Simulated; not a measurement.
Start of a relaxation of ScTeI2:

```cif
data_structure
_symmetry_space_group_name_H-M 'P-4m2'
_symmetry_Int_Tables_number 115
_cell_length_a 4.6304
_cell_length_b 4.6304
_cell_length_c 7.2671
_cell_angle_alpha 90.000
_cell_angle_beta 90.000
_cell_angle_gamma 90.000
_cell_volume 155.81
loop_
_atom_site_label
_atom_site_type_symbol
_atom_site_symmetry_multiplicity
_atom_site_Wyckoff_symbol
_atom_site_fract_x
_atom_site_fract_y
_atom_site_fract_z
_atom_site_occupancy
Sc1 Sc 1 c 0.50000 0.50000 0.50000 1
Te1 Te 1 a 0.00000 0.00000 0.00000 1
I1 I 2 g 0.00000 0.50000 0.27195 1
```

Theory: DFT PBE, scalar-relativistic, plane waves, PAW. Cutoff 420 eV, Gaussian smearing, Γ-centred meshes. Cell and atoms relax first on a coarse mesh and then on a finer one. In between, the cell is made exact in the group found at 0.06 Å. In metals the finer mesh still leaves noise of several meV/atom or more. The steps can't lower the symmetry of their start. No spin polarisation in the relaxation; trial moments died out in a coarse test.

A guess keeps its type if space group and coordination stay and the shape of the cell changes little (axis ratios within about 15 %, angles within 6°); the volume may change.

Problem. Does this structure survive the relaxation?

Solution. It doesn't keep its type. The symmetry stays P-4m2 (No. 115). The volume per atom stays near 39.1 Å³. The shortest distance goes from 2.85 Å (Sc–I) to 2.79 Å (Sc–I). The ratio c/a of the conventional cell changes by a factor of 1.78. Counting neighbours within 15 % of an atom's shortest distance, the start has I 4, Sc 4, Te 4 and the end I 2, Sc 4, Te 8. In detail, at the end around Sc lie 4 I at 2.79 Å; Te has 4 Te at 3.83 Å and 4 I at 3.83 Å; I has 2 Sc at 2.79 Å, 4 I at 3.83 Å and 2 Te at 3.83 Å.

```
Sc Te I
1.0
     3.82580    0.00000    0.00000
     0.00000    3.82580    0.00000
     0.00000    0.00000   10.69356
Sc Te I
1 1 2
Direct
  0.50000 0.50000 0.50000
  0.00000 0.00000 0.00000
  0.00000 0.50000 0.31045
  0.50000 0.00000 0.68955
```

The last run used a 12×12×6 mesh (in the run's order of axes) for its 4-atom cell and Gaussian smearing of 0.10 eV. No dispersion correction is applied, so the spacing and binding between layers, chains or molecules are poorly described. Spin–orbit coupling, which can matter for I and Te, is left out. An odd number of electrons in the primitive cell allows no gap without spin; a larger cell or a magnetic state could open one. Symmetry constrained the relaxation, so the result can be a saddle point.

Wall times with 4 atoms in the input, where recorded: PBE single point (2 runs), 6.8 to 19 s each; PBE cell relaxation (2 runs), 2.2 to 4.3 min each. They ran on one thread of Intel Xeon at 2.8 GHz (Skylake/Cascade Lake). Launch command: `dft run input.yaml --threads 1 --pin off --max-ram 2560MiB --backend cpu --events-out ev --progress --plain --runs-dir out`. Each time covers all that its run computed. The hosts were shared, so the times are rough. The program was a development build.
